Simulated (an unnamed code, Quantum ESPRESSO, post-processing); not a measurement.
# honeycomb ZnO, 1 layer in a field-effect set-up, part 5 of 7

Wanted: induced charge and band edges of honeycomb ZnO, 1 layer beside a charged plate.

Quantum ESPRESSO 7.5; plane-wave DFT, PBE, GBRV ultrasoft pseudopotentials; geometry by the unnamed code with PAW datasets.

So far. Step 7 (Self-consistent run: charge -0.0375 e against a gate): The run needed 13 iterations to bring the estimated error under 1e-07 Ry. Step 8 (Valence density): The density integrates to 26.038 electrons, as the 26.04 of the input ask.

## (11) Ground state: charge 0.0375 e against a gate

The input, g2.in:

```
&control
  prefix = 'g2'
  outdir = './out'
  pseudo_dir = './pseudo'
  calculation = 'scf'
  tprnfor = .true.
  tefield = .true.
  dipfield = .true.
  gate = .true.
/
&system
  ibrav = 0
  nat = 2
  ntyp = 2
  ecutwfc = 40
  ecutrho = 200
  occupations = 'smearing'
  smearing = 'fd'
  degauss = 0.004
  edir = 3
  emaxpos = 0.251636
  eopreg = 0.01
  eamp = 0.0
  zgate = 0.263636
  block = .true.
  block_1 = 0.172727
  block_2 = 0.354545
  block_height = 2.0
  tot_charge = 0.0375
  nbnd = 19
/
&electrons
  conv_thr = 1e-07
  mixing_beta = 0.4
  electron_maxstep = 120
  mixing_mode = 'local-TF'
  startingpot = 'file'
/
ATOMIC_SPECIES
  O   15.9990  o_pbe_v1.2.uspp.F.UPF
  Zn  65.3800  zn_pbe_v1.uspp.F.UPF
CELL_PARAMETERS angstrom
  3.27764991875908 0.00000000000000 -0.00000000000000
  -1.63882495937954 2.83852809435737 -0.00000000000000
  -0.00000000000000 -0.00000000000000 22.00000000000000
ATOMIC_POSITIONS crystal
  O   0.666666666667 0.333333333333 0.500000046269
  Zn  0.333333333333 0.666666666667 0.499999953731
K_POINTS automatic
  12 12 1 0 0 0
```

On the command line:

```
$ cp -r out/g1.save out/g2.save
$ OMP_NUM_THREADS=1 mpirun -n 4 pw.x -nk 4 -in g2.in > g2.out
```

Log:

```text
[banner, memory and clock lines left out]
Program PWSCF v.7.5 starts
[...]
Message from routine setup:
[...]
number of electrons       =        25.96
     number of Kohn-Sham states=           19
     kinetic-energy cutoff     =      40.0000  Ry
     charge density cutoff     =     200.0000  Ry
[...]
number of k points=    19  Fermi-Dirac smearing, width (Ry)=  0.0040
[...]
Dense  grid:    65839 G-vectors     FFT dimensions: (  27,  27, 192)
[...]
The initial density is read from file :
[...]
negative rho (up, down):  6.950E-04 0.000E+00
[...]
Starting wfcs are   17 randomized atomic wfcs +    2 random wfcs
[...]
negative rho (up, down):  3.530E-04 0.000E+00
[...]
estimated scf accuracy    <       0.03100720 Ry
[...]
negative rho (up, down):  4.023E-04 0.000E+00
[...]
estimated scf accuracy    <       0.01191515 Ry
[...]
negative rho (up, down):  6.227E-04 0.000E+00
[...]
estimated scf accuracy    <       0.00256007 Ry
[...]
negative rho (up, down):  5.735E-04 0.000E+00
[...]
estimated scf accuracy    <       0.00050149 Ry
[...]
negative rho (up, down):  2.775E-04 0.000E+00
[...]
estimated scf accuracy    <       0.00030737 Ry
[...]
negative rho (up, down):  1.694E-04 0.000E+00
[...]
estimated scf accuracy    <       0.00023023 Ry
[...]
negative rho (up, down):  5.188E-04 0.000E+00
[...]
estimated scf accuracy    <       0.00019756 Ry
[...]
negative rho (up, down):  1.965E-03 0.000E+00
[...]
estimated scf accuracy    <       0.00011069 Ry
[...]
negative rho (up, down):  8.380E-04 0.000E+00
[...]
estimated scf accuracy    <       0.00004243 Ry
[...]
negative rho (up, down):  7.086E-04 0.000E+00
[...]
estimated scf accuracy    <       0.00001961 Ry
[...]
negative rho (up, down):  7.095E-04 0.000E+00
[...]
estimated scf accuracy    <       0.00000391 Ry
[...]
negative rho (up, down):  7.188E-04 0.000E+00
[...]
estimated scf accuracy    <       0.00000211 Ry
[...]
negative rho (up, down):  7.297E-04 0.000E+00
[...]
Total length         41.1582 bohr
[...]
estimated scf accuracy    <       0.00000014 Ry
[...]
negative rho (up, down):  7.369E-04 0.000E+00
[...]
Computed dipole along edir(3) :
[...]
Dipole                0.2900 Ry au,          0.7372 Debye
        Dipole field          0.0026 Ry au,
        Potential amp.       -0.2172 Ry
        Total length         41.1582 bohr
[...]
the Fermi energy is    -3.9807 ev
!    total energy              =    -491.30702677 Ry
     estimated scf accuracy    <       0.00000006 Ry
     smearing contrib. (-TS)   =      -0.00025255 Ry
     internal energy E=F+TS    =    -491.30677423 Ry
[...]
one-electron contribution =   -1943.72827843 Ry
     hartree contribution      =     969.68485849 Ry
     xc contribution           =     -49.50030647 Ry
     ewald contribution        =     529.46523973 Ry
     electric field correction =       0.00076537 Ry
     gate field correction     =       2.77094709 Ry
     convergence has been achieved in  14 iterations
     negative rho (up, down):  7.369E-04 0.000E+00
[...]
Total force =     0.006402     Total SCF correction =     0.000380
[...]
```

Read from the output:

```
Fermi energy : -3.981 eV
```

## (12) Density by pp.x

The input, g2.rho.in:

```
&inputpp
  prefix = 'g2'
  outdir = './out'
  filplot = 'g2.rho.dat'
  plot_num = 0
/
```

On the command line:

```
$ OMP_NUM_THREADS=1 mpirun -n 4 pp.x -in g2.rho.in > g2.rho.out
```

Numbers from this step:

- electrons by integration: 25.96 e

## (13) Electrostatic potential

The vacuum level is read from the electrostatic potential (plot_num = 11), averaged over planes.

The input, g2.pot.in:

```
&inputpp
  prefix = 'g2'
  outdir = './out'
  filplot = 'g2.pot.dat'
  plot_num = 11
/
```

On the command line:

```
$ OMP_NUM_THREADS=1 mpirun -n 4 pp.x -in g2.pot.in > g2.pot.out
```

## (14) Bands along a path: charge 0.0375 e against a gate

The input, g2.bands.in:

```
&control
  prefix = 'g2.bands'
  outdir = './out'
  pseudo_dir = './pseudo'
  calculation = 'bands'
  tefield = .true.
  dipfield = .true.
  gate = .true.
/
&system
  ibrav = 0
  nat = 2
  ntyp = 2
  ecutwfc = 40
  ecutrho = 200
  occupations = 'smearing'
  smearing = 'fd'
  degauss = 0.004
  edir = 3
  emaxpos = 0.251636
  eopreg = 0.01
  eamp = 0.0
  zgate = 0.263636
  block = .true.
  block_1 = 0.172727
  block_2 = 0.354545
  block_height = 2.0
  tot_charge = 0.0375
  nbnd = 19
/
&electrons
  conv_thr = 1e-07
  mixing_beta = 0.4
  electron_maxstep = 120
  mixing_mode = 'local-TF'
/
ATOMIC_SPECIES
  O   15.9990  o_pbe_v1.2.uspp.F.UPF
  Zn  65.3800  zn_pbe_v1.uspp.F.UPF
CELL_PARAMETERS angstrom
  3.27764991875908 0.00000000000000 -0.00000000000000
  -1.63882495937954 2.83852809435737 -0.00000000000000
  -0.00000000000000 -0.00000000000000 22.00000000000000
ATOMIC_POSITIONS crystal
  O   0.666666666667 0.333333333333 0.500000046269
  Zn  0.333333333333 0.666666666667 0.499999953731
K_POINTS crystal_b
4
  0.0000000000 0.0000000000 0.0000000000 14
  0.5000000000 0.0000000000 0.0000000000 14
  0.3333333333 0.3333333333 0.0000000000 14
  0.0000000000 0.0000000000 0.0000000000 1
```

On the command line:

```
$ cp -r out/g2.save out/g2.bands.save
$ cp out/g2.xml out/g2.bands.xml
$ OMP_NUM_THREADS=1 mpirun -n 4 pw.x -nk 4 -in g2.bands.in > g2.bands.out
```

Log:

```text
[banner, memory and clock lines left out]
Program PWSCF v.7.5 starts
[citation notice left out]

[...]
Message from routine setup:
[...]
bravais-lattice index     =            0
     lattice parameter (alat)  =       6.1939  a.u.
     unit-cell volume          =    1381.2588 (a.u.)^3
     number of atoms/cell      =            2
     number of atomic types    =            2
     number of electrons       =        25.96
     number of Kohn-Sham states=           19
     kinetic-energy cutoff     =      40.0000  Ry
     charge density cutoff     =     200.0000  Ry
     Exchange-correlation= SLA  PW   PBE  PBE
                           (   1   4   3   4   0   0   0)

[...]
PseudoPot. # 1 for O  read from file:
     ./pseudo/o_pbe_v1.2.uspp.F.UPF
     Pseudo is Ultrasoft + core correction, Zval =  6.0
     Generated by new atomic code, or converted to UPF format
     Using radial grid of  737 points,  5 beta functions with:
                l(1) =   0
                l(2) =   0
                l(3) =   1
                l(4) =   1
                l(5) =   2
     Q(r) pseudized with  8 coefficients,  rinner =    0.900   0.900   0.900
                                                       0.900   0.900

     PseudoPot. # 2 for Zn read from file:
     ./pseudo/zn_pbe_v1.uspp.F.UPF
     Pseudo is Ultrasoft, Zval = 20.0
     Generated by new atomic code, or converted to UPF format
     Using radial grid of  943 points,  6 beta functions with:
                l(1) =   0
                l(2) =   0
                l(3) =   1
                l(4) =   1
                l(5) =   2
                l(6) =   2
     Q(r) pseudized with  8 coefficients,  rinner =    1.100   1.100   1.100
                                                       1.100   1.100

     atomic species   valence    mass     pseudopotential
     O                 6.00    15.99900     O ( 1.00)
     Zn               20.00    65.38000     Zn( 1.00)

      6 Sym. Ops. (no inversion) found

                                    s                        frac. trans.

      isym =  1     identity

 cryst.   s( 1) = (     1          0          0      )
                  (     0          1          0      )
                  (     0          0          1      )

 cart.    s( 1) = (  1.0000000  0.0000000  0.0000000 )
                  (  0.0000000  1.0000000  0.0000000 )
                  (  0.0000000  0.0000000  1.0000000 )

      isym =  2     120 deg rotation - cryst. axis [0,0,1]

 cryst.   s( 2) = (     0          1          0      )
                  (    -1         -1          0      )
                  (     0          0          1      )

 cart.    s( 2) = ( -0.5000000 -0.8660254  0.0000000 )
                  (  0.8660254 -0.5000000  0.0000000 )
                  (  0.0000000  0.0000000  1.0000000 )

      isym =  3     120 deg rotation - cryst. axis [0,0,-1]

 cryst.   s( 3) = (    -1         -1          0      )
                  (     1          0          0      )
                  (     0          0          1      )

 cart.    s( 3) = ( -0.5000000  0.8660254  0.0000000 )
                  ( -0.8660254 -0.5000000  0.0000000 )
                  (  0.0000000  0.0000000  1.0000000 )

      isym =  4     inv. 180 deg rotation - cart. axis [1,0,0]

 cryst.   s( 4) = (    -1          0          0      )
                  (     1          1          0      )
                  (     0          0          1      )

 cart.    s( 4) = ( -1.0000000 -0.0000000  0.0000000 )
                  (  0.0000000  1.0000000  0.0000000 )
                  (  0.0000000  0.0000000  1.0000000 )

      isym =  5     inv. 180 deg rotation - cryst. axis [0,1,0]

 cryst.   s( 5) = (     1          1          0      )
                  (     0         -1          0      )
                  (     0          0          1      )

 cart.    s( 5) = (  0.5000000  0.8660254  0.0000000 )
                  (  0.8660254 -0.5000000  0.0000000 )
                  (  0.0000000  0.0000000  1.0000000 )

      isym =  6     inv. 180 deg rotation - cryst. axis [1,1,0]

 cryst.   s( 6) = (     0         -1          0      )
                  (    -1          0          0      )
                  (     0          0          1      )

 cart.    s( 6) = (  0.5000000 -0.8660254  0.0000000 )
                  ( -0.8660254 -0.5000000  0.0000000 )
                  (  0.0000000  0.0000000  1.0000000 )

[...]
number of k points=    43  Fermi-Dirac smearing, width (Ry)=  0.0040
[...]
Dense  grid:    65839 G-vectors     FFT dimensions: (  27,  27, 192)

     Smooth grid:    47267 G-vectors     FFT dimensions: (  25,  25, 180)

     Adding charged plate to compensate the charge of the system - add_gatefield
     see PRB 89, 245406 (2014), works only for 2D systems perpendicular to z
                                i.e. 3rd lattice vector is (0,0,c)

        prefactor of the potential in [Ha a.u.]:     0.007092
               position of the gate within cell:     0.26364
         ion-gate + gate-gate contribution to the total energy:     2.770947
                         gate-gate contribution:     0.001843

        Adding potential to prevent charge spilling into region of the gate
        Potential is linearly increased and decreased within the first/last eopreg of block_size
        block_size =  0.18182 in units of unit cell length
        block_height =  2.00000 in Ry

     The potential is recalculated from file :
     ./out/g2.bands.save/charge-density

     negative rho (up, down):  7.369E-04 0.000E+00

     Adding external electric field

     Computed dipole along edir(3) :
        Elec. dipole         -2.5194 Ry au,         -6.4037 Debye
        Ion. dipole          -2.5168 Ry au,         -6.3970 Debye
        Dipole                0.2900 Ry au,          0.7372 Debye
        Dipole field          0.0026 Ry au,

        Potential amp.       -0.2172 Ry
        Total length         41.1582 bohr

     Starting wfcs are   17 randomized atomic wfcs +    2 random wfcs

     Band Structure Calculation
     Davidson diagonalization with overlap

     Computing kpt #:     1  of    11 on this pool

     Computing kpt #:     2  of    11 on this pool

     Computing kpt #:     3  of    11 on this pool

     Computing kpt #:     4  of    11 on this pool

     Computing kpt #:     5  of    11 on this pool

     Computing kpt #:     6  of    11 on this pool

     Computing kpt #:     7  of    11 on this pool

     Computing kpt #:     8  of    11 on this pool

     Computing kpt #:     9  of    11 on this pool

     Computing kpt #:    10  of    11 on this pool

     Computing kpt #:    11  of    11 on this pool

     ethr =  3.85E-10,  avg # of iterations = 50.7

     End of band structure calculation

          k = 0.0000 0.0000 0.0000 (  5951 PWs)   bands (ev):

  -127.7361 -82.0551 -81.8566 -81.8566 -21.3478 -10.1178 -10.1178  -8.6788
    -8.6788  -8.6746  -6.3670  -3.9338  -3.9338  -2.0758   0.7727   1.1944
     1.8768   2.7431   3.7322

          k = 0.0357 0.0206 0.0000 (  5927 PWs)   bands (ev):

  -127.7361 -82.0551 -81.8566 -81.8566 -21.3419 -10.1201 -10.1092  -8.6887
    -8.6793  -8.6730  -6.3454  -4.0162  -3.9561  -1.9935   0.7942   1.2160
     1.8964   2.7622   3.7556

[...]
```

Numbers from this step:

```
valence top, on the run's zero       : -3.934 eV
conduction bottom, on the run's zero : -2.076 eV
gap by band count                    : 1.858 eV
```

Band numbers count within the set of bands kept for display. Electronic bands along the path, in eV, zero at the Fermi level; # counts the bands kept:

```tsv
point	#5	#6	#7	#8	#9	#10	#11	#12
Γ	-4.69	-2.39	0.05	0.05	1.90	4.75	5.18	5.86
halfway	-4.64	-1.97	-1.58	-0.84	3.96	5.65	6.23	6.84
M	-4.57	-3.68	-1.81	-0.80	6.24	6.59	8.08	9.40
halfway	-4.49	-3.71	-2.51	-0.72	6.69	7.02	8.37	9.76
K	-4.13	-3.66	-3.56	-0.62	7.07	7.56	9.16	10.18
halfway	-4.62	-2.23	-1.39	-1.31	4.48	5.88	6.59	7.19
Γ	-4.69	-2.39	0.05	0.05	1.90	4.75	5.18	5.86
```

An edge by band count lies at the Fermi level or within reach of the smearing, so that band is partly filled.

Along this path the valence top lies at Γ and the conduction bottom at Γ.

## (15) Induced charge

The planar mean by z:

```tsv
z (Å)	planar mean (e/Å³)
5	-5.1e-8
6	-7.6e-7
7	-1.3e-5
8	-1.2e-4
9	-6.9e-4
10	-0.00261
11	-0.00393
12	2.9e-4
13	3.2e-5
14	2.5e-6
15	1.6e-7
```

Table of running integral, electrons below z by z:

```tsv
z (Å)	running integral, electrons below z (e/Å²)
6.0	-3.1e-7
6.5	-1.3e-6
7.0	-5.2e-6
7.5	-2.1e-5
8.0	-6.4e-5
8.5	-1.7e-4
9.0	-4.2e-4
9.5	-0.00101
10.0	-0.00213
10.5	-0.00320
11.0	-0.00399
11.5	-0.00433
12.0	-0.00415
12.5	-0.00407
13.0	-0.00404
13.5	-0.00403
14.0	-0.00403
14.5	-0.00403
15.0	-0.00403
15.5	-0.00403
16.0	-0.00403
16.5	-0.00403
17.0	-0.00403
17.5	-0.00403
18.0	-0.00403
18.5	-0.00403
19.0	-0.00403
19.5	-0.00403
20.0	-0.00403
20.5	-0.00403
21.0	-0.00403
21.5	-0.00403
```

## (16) SCF with pw.x: charge -0.0937 e against a gate

g3.in, as its differences from the input of step 11:

```diff
@@ -1,3 +1,3 @@
 &control
-  prefix = 'g2'
+  prefix = 'g3'
   outdir = './out'
@@ -28,3 +28,3 @@
   block_height = 2.0
-  tot_charge = 0.0375
+  tot_charge = -0.0937
   nbnd = 19
```

On the command line:

```
$ cp -r out/g2.save out/g3.save
$ OMP_NUM_THREADS=1 mpirun -n 4 pw.x -nk 4 -in g3.in > g3.out
```

Log:

```text
[banner, memory and clock lines left out]
Program PWSCF v.7.5 starts
[...]
Message from routine setup:
[...]
number of electrons       =        26.09
     number of Kohn-Sham states=           19
     kinetic-energy cutoff     =      40.0000  Ry
     charge density cutoff     =     200.0000  Ry
[...]
number of k points=    19  Fermi-Dirac smearing, width (Ry)=  0.0040
[...]
Dense  grid:    65839 G-vectors     FFT dimensions: (  27,  27, 192)
[...]
The initial density is read from file :
[...]
negative rho (up, down):  7.406E-04 0.000E+00
[...]
Starting wfcs are   17 randomized atomic wfcs +    2 random wfcs
[...]
negative rho (up, down):  7.907E-03 0.000E+00
[...]
estimated scf accuracy    <       0.16509808 Ry
[...]
negative rho (up, down):  1.625E-02 0.000E+00
[...]
estimated scf accuracy    <       0.04962114 Ry
[...]
negative rho (up, down):  2.040E-02 0.000E+00
[...]
estimated scf accuracy    <       0.00842533 Ry
[...]
negative rho (up, down):  1.897E-02 0.000E+00
[...]
estimated scf accuracy    <       0.00170551 Ry
[...]
negative rho (up, down):  1.745E-02 0.000E+00
[...]
estimated scf accuracy    <       0.00115903 Ry
[...]
negative rho (up, down):  1.238E-02 0.000E+00
[...]
estimated scf accuracy    <       0.00103745 Ry
[...]
negative rho (up, down):  9.546E-03 0.000E+00
[...]
estimated scf accuracy    <       0.00081243 Ry
[...]
negative rho (up, down):  5.431E-03 0.000E+00
[...]
estimated scf accuracy    <       0.00060080 Ry
[...]
negative rho (up, down):  3.068E-03 0.000E+00
[...]
estimated scf accuracy    <       0.00013384 Ry
[...]
negative rho (up, down):  2.285E-03 0.000E+00
[...]
estimated scf accuracy    <       0.00005060 Ry
[...]
negative rho (up, down):  9.891E-04 0.000E+00
[...]
estimated scf accuracy    <       0.00000925 Ry
[...]
negative rho (up, down):  8.321E-04 0.000E+00
[...]
estimated scf accuracy    <       0.00000348 Ry
[...]
negative rho (up, down):  7.103E-04 0.000E+00
[...]
estimated scf accuracy    <       0.00000093 Ry
[...]
negative rho (up, down):  6.664E-04 0.000E+00
[...]
Total length         41.1582 bohr
[...]
estimated scf accuracy    <       0.00000033 Ry
[...]
negative rho (up, down):  6.661E-04 0.000E+00
[...]
Computed dipole along edir(3) :
[...]
Dipole               -0.7070 Ry au,         -1.7969 Debye
        Dipole field         -0.0064 Ry au,
        Potential amp.        0.5294 Ry
        Total length         41.1582 bohr
[...]
the Fermi energy is    -1.0358 ev
!    total energy              =    -500.25342370 Ry
     estimated scf accuracy    <       0.00000007 Ry
     smearing contrib. (-TS)   =      -0.00006236 Ry
     internal energy E=F+TS    =    -500.25336135 Ry
[...]
one-electron contribution =   -1948.95340692 Ry
     hartree contribution      =     975.67841509 Ry
     xc contribution           =     -49.55670125 Ry
     ewald contribution        =     529.46523973 Ry
     electric field correction =       0.00454703 Ry
     gate field correction     =      -6.89145502 Ry
     convergence has been achieved in  15 iterations
     negative rho (up, down):  6.661E-04 0.000E+00
[...]
Total force =     0.012073     Total SCF correction =     0.001727
[...]
```

Numbers from this step:

```
Fermi energy : -1.036 eV
```

## (17) Valence density

The input, g3.rho.in:

```
&inputpp
  prefix = 'g3'
  outdir = './out'
  filplot = 'g3.rho.dat'
  plot_num = 0
/
```

On the command line:

```
$ OMP_NUM_THREADS=1 mpirun -n 4 pp.x -in g3.rho.in > g3.rho.out
```

Numbers from this step:

* electrons by integration: 26.09 e

[end of part 5 of 7]

[Logs are printed without paths, hosts, clocks, repeated set-up lines and the standing remarks that a program may print on its own settings, such as how far it seeks lower states.]

[Hosts, paths, dates, database ids (printed as entryN), source tags and the programs' standing remarks are cut or masked in the printed files.]

[Maps of the electrostatic potential energy from the unnamed code leave out the sawtooth potential of an applied field or a dipole correction, so their vacuum need not be flat; planar profiles and work functions include it.]
